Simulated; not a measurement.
Level of theory: DFT PBE, scalar-relativistic, plane waves, PAW. All cells share a 420 eV cutoff and Γ-centred k meshes spaced at most about 0.3 Å⁻¹ (about 0.25 or finer for metals, 2π included). No spin polarisation.

Temperature and zero-point effects are left out.

Task: Which of these relaxed structures of Zn2CdTe3 is the lowest in energy?
A.

Space group I4/mmm (No. 139). a = 5.554 Å, b = 5.554 Å, c = 10.977 Å, α = 90.00°, β = 90.00°, γ = 90.00°
```csv
atom,site,symmetry,x,y,z
Zn,4e,4mm,0.5000,0.5000,0.2505
Cd,2b,4/mmm,0.5000,0.5000,0.0000
Te,4d,-4m2,0.0000,0.5000,0.2500
Te,2a,4/mmm,0.0000,0.0000,0.0000
```

B.

Space group P3m1 (No. 156). a = 4.458 Å, b = 4.458 Å, c = 22.112 Å, α = 90.00°, β = 90.00°, γ = 120.00°
```csv
atom,site,symmetry,x,y,z
Zn,1b,3m.,0.3333,0.6667,0.0017
Zn,1c,3m.,0.6667,0.3333,0.1617
Zn,1c,3m.,0.6667,0.3333,0.5013
Zn,1c,3m.,0.6667,0.3333,0.8413
Cd,1b,3m.,0.3333,0.6667,0.3339
Cd,1b,3m.,0.3333,0.6667,0.6735
Te,1b,3m.,0.3333,0.6667,0.1231
Te,1b,3m.,0.3333,0.6667,0.4629
Te,1b,3m.,0.3333,0.6667,0.8025
Te,1c,3m.,0.6667,0.3333,0.2828
Te,1c,3m.,0.6667,0.3333,0.6225
Te,1c,3m.,0.6667,0.3333,0.9628
```

C.

Space group R-3m:H (No. 166). a = 8.635 Å, b = 8.635 Å, c = 8.709 Å, α = 90.00°, β = 90.00°, γ = 120.00°
```
atom  site  symmetry       x       y       z
  Zn    6c        3m  0.0000  0.0000  0.8600
  Cd    3b       -3m  0.0000  0.0000  0.5000
  Te    9e      .2/m  0.1667  0.3333  0.3333
```

Result: B. The next of these, A, lies 0.56 eV/atom higher. Counting Te atoms around Cd and Zn (those within 1.25 times the shortest such distance or 1.15 times the sum of covalent radii, 1.27 where that leaves under three; the shortest distance is added where it exceeds 1.18 times the sum of covalent radii): B has Zn 4, Cd 4; A has Zn 5, Cd 12 from 3.9 Å; C has Zn 3, Cd 6. All come from invented guesses. The lowest form computed isn't among them: it has Zn and Cd ordered on zinc blende sites, space group P3m1 (No. 156), 31.7 Å³/atom and lies 5 meV/atom below the best shown.

These runs have no spin–orbit coupling, which can matter for Te. Cells relaxed within their symmetry can be saddle points. Some candidate types were left out of the draw beforehand, so a known form may be missing.
